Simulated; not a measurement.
## What DFT gives for ThB₆

```
CELL_PARAMETERS angstrom
4.20773 -0.08100 -0.04223
-0.08100 4.20083 0.02322
-0.04223 0.02322 4.16812
ATOMIC_POSITIONS crystal
B 0.19959 0.50055 0.49517
B 0.50733 0.19952 0.50553
B 0.79344 0.49890 0.49601
B 0.49149 0.79605 0.49343
B 0.50999 0.49381 0.20353
B 0.50261 0.49171 0.80265
Th 0.00663 0.00453 0.00220
```

Level: r2SCAN, no spin polarisation; 500 eV; 4×4×4 (shifted by 0.5, 0, 0.5 steps) mesh; fermi-dirac occupations (width 0.1 eV); the program, fixed geometry.

Question: What is the formation energy?

Answer: -0.48 eV an atom against the elements' usual phases (free molecules for gases, crystals otherwise, with no correction for O₂ or N₂), so it is bound against them; other compounds may still compete. Relaxing would lower it.

Question: Where is the largest force?

Answer: The largest is on B3: 1.83 eV/Å, components (1.68, 0.39, 0.62). It makes 152° with the line to a nearest neighbour, B5 at 1.69 Å, pointing away from it.

Question: Is the cell too large or too small?

Answer: The pressure is -9.3 GPa (compression positive), so with the atoms held at these fractions the cell would first shrink; the forces are large, so a full relaxation may end otherwise. The principal stresses -16.7, -7.8, -3.3 GPa differ, so its shape would change too.

Question: Is there a gap?

Answer: It is a metal, with about 1.6 states/eV a cell as the mean within 0.25 eV of the Fermi level, mostly Th f (40 %), B p (34 %) and Th d (21 %).

Origin: a known structure type with other elements, at an estimated volume, so it need not be a known compound. Caveats: the k mesh is coarse if the cell is a metal; atoms or cell far from equilibrium.

Timing: the run behind this (7 atoms in its input) needed 34 s (wall time) on one thread (processor not recorded). The program was a development build.
